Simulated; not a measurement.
# Energy ranking of Lu4ZrO structures

The calculation used DFT PBE, scalar-relativistic, plane waves, PAW. Settings: cutoff 420 eV, Γ-centred meshes spaced at most about 0.3 Å⁻¹, and about 0.25 Å⁻¹ or finer for metals (2π included), Gaussian smearing. Spin is collinear in cells that carry moments; the others ran without spin or lost their moments.

The zero of energy is the elements' standard structures at the same level (O₂ as a molecule); no fitted shifts are applied.

Temperature and zero-point effects are left out. Larger cells and other orderings weren't all tried, so the list isn't exhaustive. Another magnetic order may lie lower.

Invented guesses were relaxed alike, and ends that match in structure, energy and magnetic state were merged. ΔE counts from the first row. Coordination counts Lu or Zr atoms around O (for each partner element, those within 1.25 times its shortest distance or 1.15 times the sum of covalent radii, where it is the nearest in units of that sum or under 1.3; a plus sign parts groups by distance over the sum of covalent radii; the shortest distance is added where it exceeds 1.18 times the sum of covalent radii). The ends were matched against large subsets of the Crystallography Open Database and the Materials Project, so a missing match doesn't prove that a structure is unreported.

| # | reached from | type and space group | atoms | Å³/atom | coordination | ΔE (meV/atom) | gap on mesh (eV) | moments | in databases |
| --- | --- | --- | --- | --- | --- | --- | --- | --- | --- |
| 1 | LaAlCu4 type (Cmmm) | Cmmm (No. 65) | 6 | 23.6 | O 4+4 | 0 | 0.00 | none | no match |
| 2 | random cell | I4/mmm (No. 139) | 6 | 25.9 | O 8 | 334 | 0.00 | none | no match |
| 3 | LaLuAl4 type (F-43m) | F-43m (No. 216) | 6 | 27.0 | O 12 from 3.6 Å | 925 | 0.00 | parallel, 0.9 μB | no match |

The lowest: Space group Cmmm (No. 65), orthorhombic, a = 6.317 Å, b = 7.939 Å, c = 5.651 Å. Around Lu on a site of symmetry m2m lie 1 Zr at 2.64 Å, 1 Lu at 2.65 Å, 2 O at 3.12 Å, 6 Lu at 3.30–3.42 Å and 2 Zr at 3.43 Å; Lu on a site of symmetry 2/m has 2 O at 2.54 Å, 6 Lu at 3.16–3.30 Å, 4 Zr at 3.80 Å and 2 Lu at 3.97 Å; around Zr lie 2 Lu at 2.64 Å, 4 Lu at 3.43 Å and 8 Lu at 3.80 Å; around O lie 4 Lu at 2.54 Å and 4 Lu at 3.12 Å. Its energy over the elements is −0.20 eV/atom. Whether it is stable depends on the other phases of the system, which aren't compared here. An observed structure of this formula, if there is one, may be missing.

```cif
data_structure
_symmetry_space_group_name_H-M 'Cmmm'
_symmetry_Int_Tables_number 65
_cell_length_a 6.3172
_cell_length_b 7.9392
_cell_length_c 5.6510
_cell_angle_alpha 90.000
_cell_angle_beta 90.000
_cell_angle_gamma 90.000
_cell_volume 283.42
loop_
_atom_site_label
_atom_site_type_symbol
_atom_site_symmetry_multiplicity
_atom_site_Wyckoff_symbol
_atom_site_fract_x
_atom_site_fract_y
_atom_site_fract_z
_atom_site_occupancy
Lu1 Lu 4 i 0.50000 0.33290 0.00000 1
Lu2 Lu 4 f 0.25000 0.25000 0.50000 1
Zr1 Zr 2 b 0.50000 0.00000 0.00000 1
O1 O 2 d 0.00000 0.00000 0.50000 1
```

The second: Space group I4/mmm (No. 139), tetragonal, a = 6.673 Å, c = 6.988 Å. Lu has 2 O at 2.94 Å, 2 Zr at 2.94 Å and 6 Lu at 3.34–3.49 Å; around Zr lie 8 Lu at 2.94 Å and 2 O at 3.49 Å; O has 8 Lu at 2.94 Å and 2 Zr at 3.49 Å. Counting Lu or Zr atoms around O, the first has O 4+4 and the second has O 8. Cells relaxed within their symmetry can be saddle points. Some structure types and database cells were kept out of the candidates from the start, so a known form may be missing.
